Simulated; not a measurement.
Theory: DFT PBE, scalar-relativistic, plane waves, PAW. Cutoff 420 eV, Γ-centred meshes of about 0.25 Å⁻¹ or finer for metals and 0.3 Å⁻¹ for insulators (2π included), Gaussian smearing. No spin polarisation.

These are static total energies at zero pressure.

Compare these two cells of Ge5Cl3, each relaxed at this level.

A. Space group P-3m1 (No. 164), trigonal, a = 4.145 Å, c = 31.998 Å. Ge on its first site is surrounded by 1 Cl at 2.18 Å and 3 Ge at 2.49 Å; Ge on its second site is surrounded by 1 Cl at 2.18 Å and 3 Ge at 2.51 Å; around Ge on its third site lie 4 Ge at 2.49–2.51 Å; Ge on its fourth site is surrounded by 1 Cl at 2.18 Å and 3 Ge at 2.51 Å; around Cl on its first site lies 1 Ge at 2.18 Å; 3 more sites not described.

B. Space group P-3m1 (No. 164), trigonal, a = 4.153 Å, c = 32.031 Å. Around Ge on its first site lie 1 Cl at 2.18 Å and 3 Ge at 2.52 Å; Ge on its second site is surrounded by 4 Ge at 2.50–2.52 Å; Ge on its third site has 4 Ge at 2.50–2.53 Å; Ge on its fourth site has 1 Cl at 2.18 Å and 3 Ge at 2.50 Å; Cl on its first site has 1 Ge at 2.18 Å; 3 more sites not described.

Question: Which form is favoured at zero pressure, and by what margin per atom?

Answer: They are level within the accuracy (2 meV/atom apart, with B the lower in these runs). A has space group P-3m1 (No. 164), 29.8 Å³/atom and no gap on its mesh; B has space group P-3m1 (No. 164), 29.9 Å³/atom and a gap of 0.03 eV. Counting Cl atoms around Ge (those within 1.25 times the shortest such distance or 1.15 times the sum of covalent radii; the shortest distance is added where it exceeds 1.18 times the sum of covalent radii; a slash parts the counts of unlike sites), A has Ge 1/3 from 3.8 Å and B has Ge 1/3 from 3.8 Å/3+6 from 5.9 Å. A and B both hold Ge–Ge nets. Both come from trial cells of a structure search.

Weakly bound directions are ill-defined at this level, which has no dispersion term (P-3m1 at 29.8 Å³/atom, P-3m1 at 29.9 Å³/atom), and this can change margins and order among such cells. The zero gap of P-3m1 at 29.8 Å³/atom may come from the functional, which often closes small gaps, or the cell may be a true semimetal. Small gaps are read on the mesh alone, and bands can cross between its points. Cells relaxed within their symmetry can be saddle points.

The 2 meV/atom separation gives no basis for preferring either cell. Both join Ge through similar covalent Ge–Ge contacts and have the same short Ge–Cl distance of 2.18 Å, so the main bonding energy largely cancels. The more distant Cl shell around one Ge site in B suggests that some of its Ge lies deeper inside a thicker germanium slab. The two cells would then differ mainly in how Ge is shared among Cl-capped slabs, a change that costs little when the local bonds are kept.

Monovalent Cl capping tetravalent Ge should leave an electron-precise network, with filled bonding and empty antibonding states. The nearly vanishing gaps therefore don't point to a surplus of carriers, and they don't establish a real electronic contrast between A and B. Simple confinement would favour a wider gap for thinner slabs, but the computed order gives no support for that trend. Neither cell is shown to be stable against separation into germanium and a chlorine-richer chloride.

Timing: of two of the runs behind this (PBE cell relaxation; inputs of 16 atoms), the shorter needed 7.1 min of wall time and the longer 8.1 min, on one thread of Arm Neoverse V2. Launch command: `dft run input.yaml --threads 1 --pin off --max-ram 2560MiB --backend cpu --events-out ev --progress --plain --runs-dir out`. The hosts were shared with other jobs. The program was a development build.
